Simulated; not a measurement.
A generator proposed this cell of In2GaAs3.

Space group P3m1 (No. 156). a = 4.052 Å, b = 4.052 Å, c = 9.926 Å, α = 90.00°, β = 90.00°, γ = 120.00°
| atom | site | symmetry | x | y | z |
| --- | --- | --- | --- | --- | --- |
| In | 1b | 3m. | 0.3333 | 0.6667 | 0.0000 |
| In | 1c | 3m. | 0.6667 | 0.3333 | 0.6667 |
| Ga | 1a | 3m. | 0.0000 | 0.0000 | 0.3333 |
| As | 1b | 3m. | 0.3333 | 0.6667 | 0.7500 |
| As | 1c | 3m. | 0.6667 | 0.3333 | 0.4167 |
| As | 1a | 3m. | 0.0000 | 0.0000 | 0.0833 |

Computed with DFT PBE, scalar-relativistic, plane waves, PAW. Cutoff 420 eV; k points 6×6×2 on the computed 6-atom cell (Γ-centred); Gaussian smearing, width 0.10 eV; no spin polarisation.

Formation energies are uncorrected and refer to the elements' standard structures at the same level.

Problem. Estimate its pressure, forces and energy as it stands.

Solution. The pressure is 12.9 GPa (the mean over three directions, positive in compression), the largest force is 1.49 eV/Å, and the energy is −0.08 eV/atom against the elements. The shortest distance is 2.48 Å.

Problem. How much does it gain on relaxing, and where does it end?

Solution. Relaxing gains about 0.18 eV/atom (the start's value is from the coarse mesh, so the gain is rough) in 9 ionic steps and ends at −0.26 eV/atom on the finer mesh. The symmetry stays P3m1 (No. 156). The volume per atom grows by 17.5 %, from 23.5 to 27.6 Å³. The shortest distance goes from 2.48 Å (Ga–As and In–As) to 2.49 Å (Ga–As). Conventional cell: a = 4.273 Å, c = 10.492 Å. In on its first site is surrounded by 4 As at 2.64–2.67 Å; Ga has 4 As at 2.49–2.58 Å; As on its first site has 4 In at 2.64–2.67 Å; 3 more sites not described.

The last run used a 12×12×4 mesh (in the run's order of axes) for its 6-atom cell and Gaussian smearing of 0.10 eV. The reference form of As is held partly by dispersion forces, which this level lacks. The relaxation can't lower the symmetry of the start. Symmetry constrained the relaxation, so the result can be a saddle point.

Wall time of the runs with 6 atoms in the input, where recorded: PBE single point, 11 s; PBE cell relaxation (2 runs), 96 s to 6.7 min each. They ran on one thread of AMD EPYC (Zen 3). Launch command: `dft run input.yaml --threads 1 --pin off --max-ram 2560MiB --backend cpu --events-out ev --progress --plain --runs-dir out`. Each time covers all that its run computed. The hosts were shared, and the program was a development build.
